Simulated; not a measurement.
Structure search for Ti₂Ge₅Ru

The calculation used DFT PBE, scalar-relativistic, plane waves, PAW. Settings: cutoff 420 eV, Γ-centred meshes spaced at most about 0.3 Å⁻¹, and about 0.25 Å⁻¹ or finer for metals (2π included), Gaussian smearing. No spin polarisation.

The zero of energy is the elements' standard structures at the same level; no fitted shifts are applied.

These are static total energies at zero pressure. Only the structures computed here compete, so a lower one can exist. The k mesh leaves some 4 meV/atom of noise in the energy of each metallic cell.

Invented guesses were relaxed alike, and ends that match in structure were merged. ΔE counts from the first row. Coordination counts Ge atoms around Ru and Ti (those within 1.25 times the shortest such distance or 1.15 times the sum of covalent radii, 1.27 where that leaves under three; a plus sign parts nearer from farther groups; a slash parts the counts of unlike sites). The ends were matched against large subsets of the Crystallography Open Database and the Materials Project, so a missing match doesn't prove that a structure is unreported.

| # | reached from | type and space group | atoms | Å³/atom | coordination | ΔE (meV/atom) | gap on mesh (eV) | in databases |
| --- | --- | --- | --- | --- | --- | --- | --- | --- |
| 1 | a cell proposed by chemical analogy | P4/mbm (No. 127) | 16 | 16.3 | Ti 10, Ru 8 | 0 | 0.00 | no match |
| 2 | a cell proposed by chemical analogy | P4/mmm (No. 123) | 8 | 16.1 | Ti 8/12, Ru 8 | 24 | 0.00 | no match |
| 3 | a cell proposed by chemical analogy | Amm2 (No. 38) | 8 | 16.5 | Ti 4+4/12, Ru 5 | 85 | 0.00 | no match |
| 4 | random cell | P4mm (No. 99) | 8 | 16.7 | Ti 8/12, Ru 4 | 94 | 0.00 | no match |
| 5 | NaLi5N2 type (P4/mmm) | P4/mmm (No. 123) | 8 | 16.4 | Ti 10/8+4, Ru 8 | 131 | 0.00 | no match |

The lowest: Space group P4/mbm (No. 127), tetragonal, a = 9.379 Å, c = 2.961 Å. Around Ti lie 10 Ge at 2.80–2.93 Å, 2 Ti at 2.96 Å and 2 Ru at 3.44 Å; Ge on a site of symmetry m is surrounded by 2 Ru at 2.58 Å, 6 Ge at 2.74–3.00 Å and 4 Ti at 2.80–2.93 Å; around Ge on a site of symmetry mmm lie 4 Ge at 2.74 Å, 4 Ti at 2.82 Å and 2 Ge at 2.96 Å; Ru has 8 Ge at 2.58 Å, 2 Ru at 2.96 Å and 4 Ti at 3.44 Å. Its energy over the elements is −0.18 eV/atom. Whether it is stable depends on the other phases of the system, which aren't compared here. An observed structure of this formula, if there is one, may be missing.

```cif
data_structure
_symmetry_space_group_name_H-M 'P4/mbm'
_symmetry_Int_Tables_number 127
_cell_length_a 9.3792
_cell_length_b 9.3792
_cell_length_c 2.9612
_cell_angle_alpha 90.000
_cell_angle_beta 90.000
_cell_angle_gamma 90.000
_cell_volume 260.50
loop_
_atom_site_label
_atom_site_type_symbol
_atom_site_symmetry_multiplicity
_atom_site_Wyckoff_symbol
_atom_site_fract_x
_atom_site_fract_y
_atom_site_fract_z
_atom_site_occupancy
Ti1 Ti 4 h 0.68100 0.81900 0.50000 1
Ge1 Ge 8 i 0.21550 0.93221 0.00000 1
Ge2 Ge 2 d 0.00000 0.50000 0.00000 1
Ru1 Ru 2 b 0.00000 0.00000 0.50000 1
```

The second: Space group P4/mmm (No. 123), tetragonal, a = 4.188 Å, c = 7.338 Å. Ti on its first site has 8 Ge at 2.69 Å and 4 Ru at 2.96 Å; Ti on its second site has 12 Ge at 2.89–2.96 Å; Ge on a site of symmetry 2mm has 2 Ru at 2.69 Å, 2 Ti at 2.69 Å, 2 Ti at 2.89 Å, 6 Ge at 2.89–2.96 Å and 1 Ge at 3.36 Å; around Ru lie 8 Ge at 2.69 Å and 4 Ti at 2.96 Å; 1 more site not described. Counting Ge atoms around Ru and Ti, the first has Ti 10, Ru 8 and the second has Ti 8/12, Ru 8. Cells relaxed within their symmetry can be saddle points. Some candidate types were left out of the draw beforehand, so a known form may be missing.
